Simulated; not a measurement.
**Equation of state of silicon, fcc**

All numbers below come from DFT, r2SCAN, plane waves (500 eV) with PAW, scalar-relativistic. (PAW data from PBE, frozen cores regenerated.)

The cell is scaled uniformly from the relaxed one, with fractional coordinates and shape fixed. Energies are extrapolated to zero smearing, pressures are those at the given smearing. Magnetic state: spin not included.

```tsv
V (Å³/atom)	E − E₀ (meV/atom)	P (GPa)
12.082	73.3	15.60
12.631	31.6	9.26
13.180	8.6	4.43
13.729	0.2	0.57
14.278	3.9	-2.60
14.828	17.7	-5.17
15.377	39.7	-7.21
```

**Question.** Fit a third-order Birch-Murnaghan equation.

**Answer.** V₀ = 13.81 Å³/atom, B₀ = 86 GPa, B₀′ = 4.1.

Time and hardware: 7 timed runs behind this (r2SCAN equation of state) took 2.5 to 3.9 s of wall time each (median 3.1 s), on one thread of Intel Xeon Platinum 8259CL (Skylake/Cascade Lake). Shared hosts; development build.
